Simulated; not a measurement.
# What DFT gives for Cu₃TeSe₃Cl

```
Te Cl Cu Se
1.0
     3.49013    2.12233    3.42044
    -3.86567    2.20152    3.77053
    -0.11919   -4.09754    3.45680
Te Cl Cu Se
1 1 3 3
Cartesian
  -0.1186 0.0652 2.6347
  -0.2788 0.1313 6.0915
  1.8578 -1.0579 6.0328
  -0.3085 2.4742 6.1590
  -2.3849 -1.0330 6.2398
  1.4770 -0.9141 8.4095
  -0.4141 2.3097 8.6072
  -2.2713 -0.8591 8.6334
```

The numbers come from plane-wave PAW DFT: PBE, with U_eff = 5.37 eV on Cu d (all-electron-ortho-atomic projectors), no spin polarisation, 420 eV, 4×3×4 (shifted by 0.5, 0, 0 steps) k points, fermi-dirac occupations (width 0.1 eV). Nothing was relaxed.

Q: Is there a gap, and of what kind?

A: The gap on the k mesh is 1.52 eV; the mesh may miss the band edges, so the true gap of this level can be smaller.

Q: What does the stress say?

A: The pressure is 14.1 GPa (compression positive), so with the atoms held at these fractions the cell would first expand; the forces are large, so a full relaxation may end otherwise. The principal stresses 9.0, 12.9, 20.4 GPa differ, so its shape would change too.

Q: Which orbitals make up the band edges?

A: Within 0.7 eV of the edges, the states project mainly on Se p (54 %), Cu d (24 %) and Cl p (13 %) below the gap and on Te p (40 %) and Se p (35 %) above it.

Q: Describe some of the short contacts.

A: Cu–Se at 2.22 Å: least valence density 0.64 e/Å³ and ELF 0.27 there. Te–Se at 2.31 Å: least valence density 0.82 e/Å³ and ELF 0.68 there, a shared, covalent-like contact. Cl–Cu at 2.34 Å: least valence density 0.42 e/Å³ and ELF 0.15 there. Both are smooth PAW fields, read partly inside the augmentation spheres.

Q: Where is the largest force?

A: The largest is on Te1: 3.85 eV/Å, components (1.41, -0.80, 3.50). It makes 143° with the line to a nearest neighbour, Se6 at 2.31 Å, pointing away from it.

Origin: a cell with some sites substituted, so it need not be a known compound. Caveats: an odd or shifted mesh can miss the band edges, so this level's true gap may be smaller; no spin-orbit coupling, which can shift this gap by tenths of an eV; atoms or cell far from equilibrium.

Cost: the run behind this (8 atoms in its input) took 68 s (wall time) on one thread (processor not recorded). The program was a development build.
